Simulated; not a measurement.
Mg₂SO as one 4-atom ordering (P3m1) on the wurtzite lattice, relaxed with r2SCAN. Around O lie 4 Mg at 1.95–2.15 Å; around S lie 4 Mg at 2.33–2.45 Å; around Mg lie 1 O at 1.95 Å and 3 S at 2.33 Å; around Mg lie 3 O at 2.15 Å and 1 S at 2.45 Å.

Space group P3m1 (No. 156). a = 3.627 Å, b = 3.627 Å, c = 5.923 Å, α = 90.00°, β = 90.00°, γ = 120.00°
```json
{"atom": "O", "site": "1c", "symmetry": "3m.", "x": "0.6667", "y": "0.3333", "z": "0.9999"}
{"atom": "S", "site": "1b", "symmetry": "3m.", "x": "0.3333", "y": "0.6667", "z": "0.4966"}
{"atom": "Mg", "site": "1c", "symmetry": "3m.", "x": "0.6667", "y": "0.3333", "z": "0.6702"}
{"atom": "Mg", "site": "1b", "symmetry": "3m.", "x": "0.3333", "y": "0.6667", "z": "0.0834"}
```

The questions ask for values computed with a plane-wave code on this geometry. (Calculated; spin-unpolarised; the phase may be known or hypothetical.)

Given (12×12×4 mesh): With r2SCAN the gap is 2.15 eV and direct, at Γ.

Question: Estimate the gap with PBE on 12×12×4.

Answer: PBE gives a direct gap of 1.60 eV at Γ. The gap differs by -0.55 eV from r2SCAN's.

Question: How does the gap change from r2SCAN to HSE06 (6×6×4)?

Answer: With HSE06 the gap is 2.66 eV and direct, at Γ. The gap differs by +0.51 eV from r2SCAN's.

Question: What does PBE0 give for the gap (6×6×4 mesh)?

Answer: The PBE0 gap is direct at Γ: 3.35 eV. The gap differs by +1.20 eV from r2SCAN's.

Question: What does G0W0@PBE with 201 empty bands, a screening cutoff of 120 eV and a 6×6×2 mesh give?

Answer: 3.23 eV (PBE's gap over the path plus the quasiparticle shift read on the mesh). G0W0 moves the gap on the mesh from 1.59 eV (PBE) to 3.23 eV (direct at Γ). Renormalisation factors Z lie between 0.74 and 0.82. The G0W0 figures hold for the stated bands, cutoff and mesh and aren't extrapolated.

The meshes of the hybrids are coarse, so their gaps aren't converged to the digits shown.

Time and hardware: 7 timed runs behind this (inputs of 4 atoms) took 7.5 s to 2.4 min of wall time each (median 40 s), on 2 threads (processor not recorded). Of these: PBE band structure, 7.5 s; r2SCAN single point, 13 s; PBE relaxation, 36 s; r2SCAN relaxation, 40 s; HSE06 single point, 68 s; PBE0 single point, 69 s. This isn't a like-for-like benchmark. The program was a development build.
